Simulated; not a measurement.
**LaRh2, a known structure type with other elements, at an estimated volume**

```xyz
6
Lattice="0.0000 3.8944 3.8944 3.8944 0.0000 3.8944 3.8944 3.8944 0.0000" Properties=species:S:1:pos:R:3 pbc="T T T"
Rh    4.8680    4.8680    4.8680
Rh    4.8680    2.9208    2.9208
Rh    2.9208    2.9208    4.8680
Rh    2.9208    4.8680    2.9208
La    0.0000    0.0000    0.0000
La    1.9472    1.9472    1.9472
```

Level: r2SCAN, no spin polarisation; 500 eV; 8×8×8 Γ-centred mesh; fermi-dirac occupations (width 0.1 eV); the program, fixed geometry.

Question: What does the stress say?

Answer: The pressure is -6.8 GPa (compression positive), so with the atoms held at these fractions the cell would first shrink.

Question: What is the formation energy?

Answer: -0.71 eV an atom against the elements' usual phases (free molecules for gases, crystals otherwise, with no correction for O₂ or N₂), so it is bound against them; other compounds may still compete. Relaxing would lower it.

Question: What happens at the Fermi level?

Answer: It is a metal, with about 3.1 states/eV a cell as the mean within 0.25 eV of the Fermi level, mostly Rh d (74 %) and La d (15 %).

Question: Describe some of the short contacts.

Answer: Rh–Rh at 2.75 Å: least valence density 0.33 e/Å³ and ELF 0.27 there. Rh–La at 3.23 Å: least valence density 0.17 e/Å³ and ELF 0.15 there. La–La at 3.37 Å: least valence density 0.10 e/Å³ and ELF 0.03 there. These are pseudo-fields; inside the PAW spheres they differ from the all-electron ones.

Origin: a known structure type with other elements, at an estimated volume, so it need not be a known compound. Caveats: f levels without a U or exact exchange are poorly placed.

Time and hardware: the run behind this (6 atoms in its input) took 38 s (wall time) on one thread (processor not recorded). The command was `dft run input.yaml --threads 1 --pin off --max-ram 2560MiB --backend cpu --events-out ev --progress --plain --runs-dir out`. The program was a development build.
